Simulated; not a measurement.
## Forms of Si₅N: one energy to predict

All numbers below come from DFT PBE, scalar-relativistic, plane waves, PAW. All cells share a 420 eV cutoff and Γ-centred k meshes spaced at most about 0.3 Å⁻¹ (about 0.25 or finer for metals, 2π included). No spin polarisation.

Temperature and zero-point effects are left out. Rows are sorted by volume; energies count from the lowest form computed. Coordination counts Si atoms around N (those within 1.25 times the shortest such distance or 1.15 times the sum of covalent radii, 1.27 where that leaves under three; a plus sign parts nearer from farther groups). The table shows 6 of 12 forms computed.

```tsv
row	form	source	atoms	coordination	V (Å³/atom)	gap on mesh (eV)	ΔE (meV/atom)
1	P-6m2	invented	6	N 6	12.6	0	502
2	Cm	invented	6	N 3	14.9	0	233
3	P1	invented	12	N 3	16.6	0.59	0
4	P3m1	invented	6	N 1+3	17.1	0	207
5	Cm	invented	6	N 3	17.6	0	?
6	F-43m	invented	6	N 4	18.1	0	829
```

The cell of row 5:

```cif
data_structure
_symmetry_space_group_name_H-M 'Cm'
_symmetry_Int_Tables_number 8
_cell_length_a 6.7916
_cell_length_b 3.6165
_cell_length_c 8.7968
_cell_angle_alpha 90.000
_cell_angle_beta 102.092
_cell_angle_gamma 90.000
_cell_volume 211.27
loop_
_atom_site_label
_atom_site_type_symbol
_atom_site_symmetry_multiplicity
_atom_site_Wyckoff_symbol
_atom_site_fract_x
_atom_site_fract_y
_atom_site_fract_z
_atom_site_occupancy
Si1 Si 2 a 0.37101 0.00000 0.69159 1
Si2 Si 2 a 0.29744 0.00000 0.41609 1
Si3 Si 2 a 0.09639 0.50000 0.32024 1
Si4 Si 2 a 0.05389 0.50000 0.04509 1
Si5 Si 2 a 0.07209 0.00000 0.78420 1
N1 N 2 a 0.10896 0.00000 0.99279 1
```

Problem. How far above the lowest form does the open row lie?

Solution. 185 meV/atom, which puts it above row 3 and below row 4. Counting Si atoms around N, row 5 and the lowest form (row 3) both have N 3. Row 5 holds Si–Si nets (shortest 2.31 Å); the lowest form (row 3) holds Si–Si bonds in all directions (shortest 2.34 Å).

An observed structure of this formula, if there is one, may be missing.

For metals, differences of a few meV/atom aren't resolved. No dispersion correction is applied, so the spacing and binding between layers, chains or molecules are poorly described (P-6m2), and this can change margins and order among such cells. Kohn–Sham gaps at this level usually fall short of measured ones. Cells relaxed within their symmetry can be saddle points. Some candidate types were left out of the draw beforehand, so a known form may be missing.

Three-coordinate nitrogen, the usual motif in silicon nitrides, gives the lowest form, while the four- and six-coordinate cells lie highest. Coordination alone doesn't set the order, however: row 4, with N 1+3, falls below the three-coordinate row 2.

Electron count probably explains much of the remaining spread. Si₅N has an odd number of valence electrons per formula unit, so a six-atom primitive cell without spin polarisation must have a partly filled band, whatever its bonding. The doubled cell of row 3 has an even count, which allows the leftover electrons to pair in bonds or lone pairs and a gap to open.

In row 5 the coordinates show where the odd electron probably sits. Si4 binds two N and one Si, leaving a dangling orbital, whereas the other silicon atoms are four-coordinate. This unsatisfied valence suggests why the cell lies 185 meV/atom up despite its favourable nitrogen site. The ranking doesn't show whether even the lowest form would resist separation into silicon and Si₃N₄.
